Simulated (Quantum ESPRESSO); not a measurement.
The system is CuO.

```xyz
2
Lattice="2.8363 0.0000 0.0000 -1.4182 2.4563 0.0000 0.0000 0.0000 2.7681" Properties=species:S:1:pos:R:3 pbc="T T T"
Cu    0.0000    0.0000    0.0000
O     1.4182    0.8188    1.3841
```

Measurements of this composition are mostly on another form, of space group No. 15.

Base run:

| Property | Result |
| --- | --- |
| Program | Quantum ESPRESSO 7.5 |
| Functional | LDA |
| Potentials or basis | SSSP 1.3 efficiency PBE |
| Cutoff | 748 eV |
| Density cutoff | 5987 eV |
| k mesh | 11 × 11 × 10 |
| Occupations | fermi-dirac, width 0.05 eV |
| Spin | no spin polarisation |
| Hubbard terms | Cu d U = 8 eV |

Its results: band gap on the k mesh none (metal or under the smearing width); pressure -8.9 GPa.

**Question.** The run is repeated on the same cell with these changes: hubbard terms from Cu d U = 8 eV to Cu d U = 5 eV. What comes out?

**Answer.** Band gap on the k mesh none (metal or under the smearing width); pressure -12.2 GPa.

Caveats: the potentials were made for another functional, which shifts forces and pressure; an odd number of electrons without spin polarisation forces a metal; a magnetic or distorted state may lie lower; the run has no spin polarisation; U without spin polarisation on a metal has little footing.

Not every run made on this cell is shown here.

Of two timed runs behind this (inputs of 2 atoms), the shorter took 62 s of wall time and the longer 64 s, on one thread of Intel Xeon Platinum 8259CL (Skylake/Cascade Lake). The hosts were shared, so the times are rough.
